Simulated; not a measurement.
# What internal relaxation does to the elastic constants of TaSO

These are results of DFT PBE+D3(BJ), scalar-relativistic, plane waves, PAW, not measurements. Settings: 420 eV plane-wave cutoff, Γ-centred 15×15×8 mesh, Fermi-Dirac smearing of 0.15 eV. No spin polarisation.

Relaxed structure:
```
CELL_PARAMETERS angstrom
3.18640 0.00000 0.00000
-1.59320 2.75951 0.00000
0.00000 0.00000 5.34406
ATOMIC_POSITIONS crystal
Ta 0.00000 0.00000 0.96370
S 0.33333 0.66667 0.26463
O 0.66667 0.33333 0.77168
```

The cell was built by swapping an element in a database structure (itself possibly hypothetical) and relaxing; it need not be the stable form of this composition. In a metal, frequencies and elastic constants depend on the k mesh and the smearing, soft modes and shear constants most. Spin polarisation was left out, and a magnetic state may lie lower. Spin–orbit coupling is left out, which matters for heavy elements. A semilocal functional can close a gap that the real compound has.

Clamped-ion constants (GPa, Voigt order; atoms follow the strain homogeneously):
```
325.6 102.2 120.0 -54.1   0.0   0.0
102.2 325.6 120.0  54.1   0.0   0.0
120.0 120.0 225.5   0.0   0.0   0.0
-54.1  54.1   0.0  97.7   0.0   0.0
  0.0   0.0   0.0   0.0  97.7 -54.1
  0.0   0.0   0.0   0.0 -54.1 111.7
```

Q: What are the constants once the atoms relax in each strained cell?

A:
C11 = 212.3, C12 = 67.6, C13 = 16.9, C14 = -7.2, C22 = 212.3, C23 = 16.9, C24 = 7.2, C33 = 49.4, C44 = 10.5, C55 = 10.5, C56 = -7.2, C66 = 72.4 GPa; the others vanish.
The Voigt shear modulus goes from 97.1 to 43.5 GPa and the Voigt bulk modulus from 173.4 to 75.2 GPa. Relaxation subtracts ΛᵀK⁻¹Λ/V, with Λ the forces that a strain puts on the atoms and K the zone-centre force constants. At a stable cell this can only lower the diagonal constants, and it acts only for strains that share their symmetry with an optical mode; elsewhere, and where the coupling is weak, the constants hardly move.

Time and hardware: of two timed runs behind this (PBE+D3(BJ) elastic-constant; inputs of 3 atoms), the shorter needed 3.3 min of wall time and the longer 16 min, on one thread (processor not recorded). The program was a development build.
